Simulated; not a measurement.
InP (honeycomb monolayer) at its r2SCAN geometry, in a plane-wave code. The base run uses PBE on a modest mesh; each further run changes one setting, sensibly or not. Doubtful ones may also carry a cap on iterations. All numbers are computed, and spin polarisation is off unless an edit sets a moment.

Base input:
```yaml
crystal:
  lattice:
    - [4.197821208, 0.0, 0.0]
    - [-2.098910604, 3.6354198067, 0.0]
    - [0.0, 0.0, 24.6]
  atoms:
    - { symbol: In, position: [0.3333333333, 0.6666666667, 0.3250095251] }
    - { symbol: P, position: [0.6666666667, 0.3333333333, 0.3416571415] }
  periodic: [true, true, false]
kpoints:
  mp_grid: { grid: [6, 6, 1] }
hamiltonian:
  xc: pbe
scf:
  occupations: { method: fixed }
  n_extra_bands: 4
output:
  forces: true
  stress: true
  eigenvalues: true
```

Base results:
```
Basis set: ecut = 420 eV, 7229 PW (Γ)
Symmetry: 6 space group operations
Space group: P3m1 (ITA 156)
k-points: 7 of 36 (time reversal used)
SCF converged after 7 iterations
Free energy (F): -6353.118839 eV
Fermi energy:    -5.135734 eV
--- Forces (eV/Å), atoms counted from 1 ---
  atom   1  In      0.00000      0.00000    -0.13429
  atom   2  P       0.00000      0.00000      0.13426
--- 2D stress c σ (N/m, compression-positive) ---
        0.678837       0.000000       0.000000
        0.000000       0.678837       0.000000
        0.000000       0.000000       0.000000
  P = ½ c Tr σ = 0.6788 N/m
```
The gap over this mesh is 1.006 eV.

Command: `dft run input.yaml --threads 4 --pin off --max-ram 4608MiB --backend cpu --events-out ev --progress --plain --runs-dir out`. It took 2.8 s on 4 threads of Arm Neoverse N1, on a shared host, load about 1.0 per core; peak host memory 0.5 GiB.

Task: These lines are set or replaced. What follows?
```yaml
scf:
  occupations: { method: methfessel_paxton, width: 0.05 }
```

Result: Energy, stress and gap stay within 1 meV an atom, 0.1 N/m and 0.005 eV of the base. The width is small against the gap, so it doesn't matter.

Task: These lines are set or replaced. What follows?
```yaml
scf:
  occupations: { method: cold, width: 0.05 }
```

Result: Energy, stress and gap stay within 1 meV an atom, 0.1 N/m and 0.005 eV of the base. The width is small against the gap, so it doesn't matter.

Task: These lines are set or replaced. What follows?
```yaml
scf:
  mixing: { ndim: 30 }
  max_iter: 65
```

Result: It converges in 7 iterations, as the base does. This key steers the way to the solution, not the solution: the results stay as they were.

Task: What happens with this change?
```yaml
scf:
  occupations: { method: gaussian, width: 0.5 }
```

Result: The free energy moves by -1.2 meV an atom, the mean stress by +0.08 N/m and the gap on the mesh by +0.005 eV (to 1.011). The term −TS is -5.6 meV an atom. The width begins to be felt.
```
SCF converged after 7 iterations
Free energy (F): -6353.121215 eV
Internal energy: -6353.109952 eV  (E = F + TS)
E sigma→0 (E₀):  -6353.115584 eV
Entropy (-TS):   -0.011263 eV (-5.631 meV/atom)
Fermi energy:    -4.510385 eV
--- Forces (eV/Å), atoms counted from 1 ---
  atom   1  In      0.00000      0.00000    -0.12302
  atom   2  P       0.00000      0.00000      0.12297
--- 2D stress c σ (N/m, compression-positive) ---
        0.755053       0.000000       0.000000
        0.000000       0.755053       0.000000
        0.000000       0.000000       0.000000
  P = ½ c Tr σ = 0.7551 N/m
```

Task: Predict the outcome of this edit.
```yaml
scf:
  occupations: { method: gaussian, width: 0.2 }
```

Result: Energy, stress and gap stay within 1 meV an atom, 0.1 N/m and 0.005 eV of the base.

Task: Predict the outcome of this edit.
```yaml
basis:
  ecutwfc: 750
```

Result: 17569 plane waves in place of 7229. The free energy moves by -1.2 meV an atom, the mean stress by 0.00 N/m and the gap on the mesh by 0.000 eV (to 1.006). The base cutoff was converged to that degree.
```
Basis set: ecut = 750 eV, 17569 PW (Γ)
SCF converged after 7 iterations
Free energy (F): -6353.121235 eV
Fermi energy:    -5.135736 eV
--- Forces (eV/Å), atoms counted from 1 ---
  atom   1  In      0.00000      0.00000    -0.13386
  atom   2  P       0.00000      0.00000      0.13384
--- 2D stress c σ (N/m, compression-positive) ---
        0.675919       0.000000       0.000000
        0.000000       0.675919       0.000000
        0.000000       0.000000       0.000000
  P = ½ c Tr σ = 0.6759 N/m
--- Band table (eV; the first three rows and the last of 7) ---
  k-point 0: bands = […, -19.0887, -19.0887, -15.3289, -7.0521, -5.4249, -5.4249, -4.1302, -1.4512, -0.2369, -0.2369]
  k-point 1: bands = […, -19.0951, -19.0866, -15.0964, -7.5184, -6.5253, -5.8491, -2.8735, -1.3143 (-1.3143°), -0.3232, 0.1271]
  k-point 2: bands = […, -19.1066, -19.0765, -14.4826, -9.4610, -6.5025, -5.9724, -2.7657, -1.8767, 0.1912, 0.9902]
  k-point 6: bands = […, -19.1047, -19.0820, -13.7729, -10.4194, -8.1612, -5.1357, -2.8862, 0.1593, 0.3896, 1.7907]
```

Spin-orbit coupling is left out, which matters wherever the heavy atoms make up the band edges.
